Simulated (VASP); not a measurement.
Wanted: the native input for a VASP 6.6.1 run.

```
Task                   : single point
Functional             : PBE
Dispersion             : D3(BJ)
Potentials or basis    : VASP PAW PBE potentials, release 64 (Pt, S)
Cutoff                 : 520 eV
k mesh                 : 9 × 9 × 1
Occupations            : gaussian, width 0.02 eV
Spin                   : no spin polarisation
Dipole correction      : yes
Further INCAR settings : ALGO = Fast; EDIFF = 1e-07; NBANDS = 18
```

The structure of PtS2 lies in POSCAR:

```
PtS2
1.0
    3.6120000000      0.0000000000      0.0000000000
   -1.8060000000      3.1280837585      0.0000000000
    0.0000000000      0.0000000000     32.0000000000
Pt S
1 2
Direct
    0.0000000000      0.0000000000      0.5000000000
    0.3333333333      0.6666666667      0.5418437500
    0.6666666667      0.3333333333      0.4581562500
```

The cell was built by a generator and needn't be a form met in nature.

The input as run:

INCAR

```
PREC = Accurate
ENCUT = 520
EDIFF = 1E-7
ISMEAR = 0
SIGMA = 0.02
LREAL = False
LASPH = True
NELM = 60
ALGO = Fast
ISIF = 2
LWAVE = False
LCHARG = False
LDIPOL = True
IDIPOL = 3
DIPOL = 0.5 0.5 0.500
GGA = PE
IVDW = 12
NBANDS = 18
```

KPOINTS

```
regular mesh
0
Gamma
  9 9 1
```

Potentials or basis: VASP PAW PBE potentials, release 64 (Pt, S).

Command:

```sh
$ cat potpaw_PBE.64/Pt/POTCAR potpaw_PBE.64/S/POTCAR > POTCAR
$ mpirun -np 1 vasp_std > vasp.out
```

It gave:

The largest force is 1.520 eV/Å and the band gap on the k mesh is 1.64 eV, indirect (least direct gap 1.72 eV). The dispersion energy per atom is -0.260 eV.

Caveat: spin-orbit coupling is left out, which moves the levels of the heavy elements.

Run time: 78 s on 1 thread of Intel(R) Xeon(R) 6975P-C (Granite Rapids), on a shared host, peak memory 0.49 GiB.
